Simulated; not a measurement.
Computed with an electronic-structure code, DFT PBE, scalar-relativistic, plane waves, PAW. Several structures of Bi₃O from a search were relaxed, and the powder pattern of one of them was computed from 10° to 70° in 2θ (λ = 1.5406 Å).

Cu Kα1 powder pattern (kinematic, no thermal factors).
2θ (°) (relative intensity): 13.73 (1), 20.66 (4), 26.07 (2), 27.66 (2), 30.40 (100), 31.39 (51), 34.41 (2), 35.66 (2), 37.88 (2), 41.56 (3), 42.03 (6), 42.33 (4), 44.99 (21), 47.54 (3), 47.96 (4), 49.98 (1), 53.38 (14), 53.63 (2), 54.78 (6), 55.26 (39), 58.68 (1), 61.99 (2), 62.90 (2), 63.25 (7), 65.51 (7), 67.86 (3), 69.63 (2)

Problem. Which structure gives it?
A.

```cif
data_structure
_symmetry_space_group_name_H-M 'P4/nmm:1'
_symmetry_Int_Tables_number 129
_cell_length_a 4.0270
_cell_length_b 4.0270
_cell_length_c 12.8880
_cell_angle_alpha 90.000
_cell_angle_beta 90.000
_cell_angle_gamma 90.000
_cell_volume 209.00
loop_
_atom_site_label
_atom_site_type_symbol
_atom_site_symmetry_multiplicity
_atom_site_Wyckoff_symbol
_atom_site_fract_x
_atom_site_fract_y
_atom_site_fract_z
_atom_site_occupancy
Bi1 Bi 2 c 0.50000 0.00000 0.90241 1
Bi2 Bi 2 c 0.50000 0.00000 0.60229 1
Bi3 Bi 2 c 0.00000 0.50000 0.72359 1
O1 O 2 a 0.50000 0.50000 0.00000 1
```

B.

```cif
data_structure
_symmetry_space_group_name_H-M 'P-4m2'
_symmetry_Int_Tables_number 115
_cell_length_a 3.2708
_cell_length_b 3.2708
_cell_length_c 10.0819
_cell_angle_alpha 90.000
_cell_angle_beta 90.000
_cell_angle_gamma 90.000
_cell_volume 107.86
loop_
_atom_site_label
_atom_site_type_symbol
_atom_site_symmetry_multiplicity
_atom_site_Wyckoff_symbol
_atom_site_fract_x
_atom_site_fract_y
_atom_site_fract_z
_atom_site_occupancy
Bi1 Bi 1 a 0.00000 0.00000 0.00000 1
Bi2 Bi 2 g 0.00000 0.50000 0.67729 1
O1 O 1 c 0.50000 0.50000 0.50000 1
```

C.

```cif
data_structure
_symmetry_space_group_name_H-M 'R-3m:H'
_symmetry_Int_Tables_number 166
_cell_length_a 7.7917
_cell_length_b 7.7917
_cell_length_c 15.3261
_cell_angle_alpha 90.000
_cell_angle_beta 90.000
_cell_angle_gamma 120.000
_cell_volume 805.79
loop_
_atom_site_label
_atom_site_type_symbol
_atom_site_symmetry_multiplicity
_atom_site_Wyckoff_symbol
_atom_site_fract_x
_atom_site_fract_y
_atom_site_fract_z
_atom_site_occupancy
Bi1 Bi 18 h 0.49818 0.50182 0.26573 1
O1 O 6 c 0.33333 0.66667 0.03628 1
```

Solution. A. Its strongest line, at 2θ = 30.40°, has d = λ/(2 sin θ) = 2.938 Å and is the (1 0 3) reflection of the conventional P4/nmm cell with a = 4.027 Å, c = 12.888 Å. The others have their strongest lines at 28.7° (P-4m2); 28.9° (R-3m). In energy it is the lowest of those shown.

These are computed cells and needn't be stable.

Timing: 3 of the runs behind this (PBE cell relaxation; inputs of 4 to 8 atoms) took 91 s to 4.2 min of wall time each, on one thread of Arm Neoverse V1. Launch command: `dft run input.yaml --threads 1 --pin off --max-ram 2560MiB --backend cpu --events-out ev --progress --plain --runs-dir out`. The hosts were shared, so the times are rough. The program was a development build.
